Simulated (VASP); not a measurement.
# AlFe: energy at fixed spin moment

AlFe, Pm-3m (no. 221), 2 atoms in the cell. PBE, fixed spin moment; PAW potentials Fe, Al (PBE set).

Volume against the source cell: 1.

## Input

INCAR.step1:
```
PREC = Accurate
ENCUT = 600
EDIFF = 1E-7
NELM = 200
ALGO = Normal
ISMEAR = -5
SIGMA = 0.05
LREAL = F
LASPH = T
LMAXMIX = 4
LORBIT = 11
LWAVE = F
LCHARG = F
GGA = PE
ISPIN = 2
ISIF = 2
NUPDOWN = 0.0
MAGMOM = 0 0
```

INCAR.step2, as INCAR.step1 but for:
```
- NUPDOWN = 0.0
- MAGMOM = 0 0
+ NUPDOWN = 0.6
+ MAGMOM = 0.6 0
```

INCAR.step3 to INCAR.step6 change the same tags again: MAGMOM = 1.2 0, 1.8 0, 2.4 0, 3 0; NUPDOWN = 1.2, 1.8, 2.4, 3.0.

INCAR.step7, as INCAR.step6 but for:
```
- NUPDOWN = 3.0
```

KPOINTS:
```
Automatic mesh
0
Gamma
  18 18 18
  0 0 0
```

POSCAR:
```
AlFe
1.0
    2.9100000000      0.0000000000      0.0000000000
    0.0000000000      2.9100000000      0.0000000000
    0.0000000000      0.0000000000      2.9100000000
Fe Al
1 1
Direct
    0.5000000000      0.5000000000      0.5000000000
    0.0000000000      0.0000000000      0.0000000000
```

Commands (each step's output is kept before the next begins):
```
cat potpaw_PBE.64/Fe/POTCAR potpaw_PBE.64/Al/POTCAR > POTCAR
cp INCAR.step1 INCAR
mpirun -np 4 vasp_std > vasp.out
rm WAVECAR CHG
cp INCAR.step2 INCAR
mpirun -np 4 vasp_std > vasp.out
rm WAVECAR CHG
cp INCAR.step3 INCAR
mpirun -np 4 vasp_std > vasp.out
rm WAVECAR CHG
cp INCAR.step4 INCAR
mpirun -np 4 vasp_std > vasp.out
rm WAVECAR CHG
cp INCAR.step5 INCAR
mpirun -np 4 vasp_std > vasp.out
rm WAVECAR CHG
cp INCAR.step6 INCAR
mpirun -np 4 vasp_std > vasp.out
rm WAVECAR CHG
cp INCAR.step7 INCAR
mpirun -np 4 vasp_std > vasp.out
```

## Result

- Moment at the minimum, by a parabola in the squared moment through the lowest point and its neighbours (muB per cell): 0.79
- Energy there by the same parabola, against the smallest moment (meV/atom): -22.3
- Moment left free (muB per cell): 0.73

Energy at fixed total moment:

| Moment (muB per cell) | Energy (meV/atom) | Pressure (GPa) |
|---|---|---|
| 0.00 | 0.0 | -7.1 |
| 0.60 | -18.4 | -6.3 |
| 1.20 | 16.7 | -3.0 |
| 1.80 | 72.2 | 2.7 |
| 2.40 | 176.2 | 9.1 |
| 3.00 | 445.3 | 16.8 |

Limits: Only the total moment is fixed, so points can lie on different arrangements of the site moments.

VASP 6.6.1 took 101 s on 4 cores (Intel Xeon 6975P-C (Granite Rapids)), a shared host.
